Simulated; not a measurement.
All numbers below come from DFT PBE, scalar-relativistic, plane waves, PAW. The screen uses 420 eV, coarse Γ-centred meshes (up to 0.6 Å⁻¹ on the start cell), Gaussian smearing of 0.2 eV, tolerances of 0.08 eV/Å and 0.8 GPa and 16 steps at most, with the symmetry of each start kept. No spin polarisation. Energies are free energies per atom, good to about 0.1 eV/atom between metallic cells, end volumes are rough, and groups of ends are read at 0.1 Å.

Two unrelaxed guesses for Si2Sn5:

A.

Space group P6/mmm (No. 191). a = 4.989 Å, b = 4.989 Å, c = 8.082 Å, α = 90.00°, β = 90.00°, γ = 120.00°
```tsv
atom	site	symmetry	x	y	z
Si	2e	6mm	0.0000	0.0000	0.6418
Sn	2e	6mm	0.0000	0.0000	0.8684
Sn	3g	mmm	0.5000	0.0000	0.5000
```

B.

Space group P4mm (No. 99). a = 4.696 Å, b = 4.696 Å, c = 9.064 Å, α = 90.00°, β = 90.00°, γ = 90.00°
```
atom  site  symmetry       x       y       z
  Si    1b       4mm  0.5000  0.5000  0.9459
  Si    1b       4mm  0.5000  0.5000  0.5472
  Sn    2c      2mm. 0.0000  0.5000  0.1747
  Sn    2c      2mm. 0.0000  0.5000  0.7239
  Sn    1b       4mm  0.5000  0.5000  0.1619
```

Question: Does the order of the two change on relaxation?

Answer: As given, B is lower by 1.50 eV/atom. Relaxed, B is lower by 0.45 eV/atom, so the order holds. A goes from P6/mmm at 24.9 Å³/atom to P6/mmm at 48.0 Å³/atom and gains 2.78 eV/atom. B goes from P4mm at 28.6 Å³/atom to P4mm at 32.2 Å³/atom and gains 1.72 eV/atom. The closest pair in A goes from Si–Sn at 1.83 Å to Si–Si at 2.35 Å. The closest pair in B goes from Si–Sn at 1.96 Å to Si–Si at 2.61 Å. At the end: counting Sn atoms around Si (those within 1.25 times the shortest such distance or 1.15 times the sum of covalent radii; a plus sign parts nearer from farther groups; the shortest distance is added where it exceeds 1.18 times the sum of covalent radii; a slash parts the counts of unlike sites), A has Si 1 and B has Si 5/8+1 from 3.0 Å.

Of two of the runs behind this (PBE cell relaxation; inputs of 7 atoms), the shorter took 1.8 min of wall time and the longer 2.2 min, on one thread of Intel Xeon Platinum 8259CL (Skylake/Cascade Lake). Launch command: `dft run input.yaml --threads 1 --pin off --max-ram 2560MiB --backend cpu --events-out ev --progress --plain --runs-dir out`. The hosts were shared with other jobs. The program was a development build.
